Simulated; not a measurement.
# AlAgS2: a listed cell, distorted in several ways

Computed with an electronic-structure code (DFT PBE, scalar-relativistic, plane waves, PAW, unless a step's input says otherwise).

**1. The structure to begin with**

It takes space group P3m1 (No. 156, trigonal). The conventional cell has a = 3.500 Å, b = 3.500 Å, c = 6.840 Å, α = 90.00°, β = 90.00°, γ = 120.00°. Al (site symmetry 3m) is surrounded by 6 S at 2.39 Å. Around Ag (site symmetry 3m) lie 4 S at 2.46 to 2.73 Å. S (site symmetry 3m) is surrounded by 3 Al at 2.39 Å and 1 Ag at 2.46 Å. S (site symmetry 3m) has 3 Al at 2.39 Å and 3 Ag at 2.73 Å as nearest neighbours.

Structure file:

```
Al Ag S
1.0
     3.50000    0.00000    0.00000
    -1.75000    3.03109    0.00000
     0.00000    0.00000    6.84000
Al Ag S
1 1 2
Direct
  0.00000 0.00000 0.00000
  0.33333 0.66667 0.54500
  0.33333 0.66667 0.18600
  0.66667 0.33333 0.81400
```

The structure comes from the Crystallography Open Database.

**2. Functional and cell changed: r2SCAN**

Against the listed cell: strain xx, yy, zz, yz, xz, xy = +1.5, +1.5, +1.5, +0.0, +0.0, +0.0 %.

Input file input.yaml:

```yaml
crystal:
  lattice:
    - [3.5528854777, 0.0, 0.0]
    - [-1.7764427389, 3.0768890804, 0.0]
    - [0.0, 0.0, 6.9433524]
  atoms:
    - { symbol: Al, position: [0.0, 0.0, 0.0] }
    - { symbol: Ag, position: [0.3333333333, 0.6666666667, 0.545] }
    - { symbol: S, position: [0.3333333333, 0.6666666667, 0.186] }
    - { symbol: S, position: [0.6666666667, 0.3333333333, 0.814] }
basis:
  ecutwfc: 500
kpoints:
  mp_grid: { grid: [9, 9, 4] }
hamiltonian:
  xc: r2scan
scf:
  occupations: { method: gaussian, width: 0.02 }
output:
  forces: true
  stress: true
  eigenvalues: true
```

What time and memory should one allow on 1 thread of an Arm CPU, shared host?

About 28 s, with a peak of 0.55 GiB.
